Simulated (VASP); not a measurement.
Runs of VASP 6.6.1 on BaCu. The structure is cubic, space group Fm-3m (No. 225). The conventional cell has a = 5.975 Å, b = 5.975 Å, c = 5.975 Å, α = 90.00°, β = 90.00°, γ = 90.00°. Ba (site symmetry m-3m) has 6 Cu at 2.99 Å as nearest neighbours. Cu (site symmetry m-3m) is surrounded by 6 Ba at 2.99 Å. The cell was built by a generator and needn't be a form met in nature.

```csv
level,smearing,other keys,gap on the mesh (eV),pressure (GPa),relaxed volume (Å³/atom)
r2SCAN+rVV10,fermi-dirac 0.05 eV,-,none,0.0,(a)
r2SCAN,gaussian 0.2 eV,ISIF = 5; ISMEAR = 0; SIGMA = 0.2,none,11.8,-
r2SCAN,fermi-dirac 0.05 eV,-,none,0.0,36.21
r2SCAN+D3(BJ),fermi-dirac 0.05 eV,-,none,0.0,35.20
r2SCAN+D4,fermi-dirac 0.05 eV,-,none,0.0,35.67
```

Alike in all rows: task relaxation of cell and atoms; potentials or basis VASP PAW PBE potentials, release 64 (Ba_sv, Cu); no spin polarisation; cell relaxed; k mesh 8 × 8 × 8; cutoff (eV) 600.

Q: Estimate the missing entries.

A: (a) 35.44.

Caveats: the PAW data sets were made with another functional, which shifts forces and pressure a little; the volume moved by over 15 % at a fixed basis, so the end points are rough (some runs); pairwise dispersion overbinds metals, which lowers pressure and volume (some runs); the relaxation stopped at its first step, so nothing moved (some runs).

A k mesh can miss the band edges, and the runs leave out spin-orbit coupling on Ba.

A gap of «none» marks a metal or a gap under the smearing width.

Timing: 5 timed runs behind this (inputs of 2 atoms) needed 3 to 13 min of wall time each (median 9.3 min), on one MPI rank of Intel Xeon Platinum 8375C (Ice Lake). Among them: r2SCAN cell relaxation (2 runs), 3 to 6.7 min each; r2SCAN+D4 cell relaxation, 10 min; r2SCAN+D3(BJ) cell relaxation, 13 min. Launch command: `mpirun -np 1 vasp_std > vasp.out`. Each time covers all that its run computed. The hosts were shared, so the times are rough.
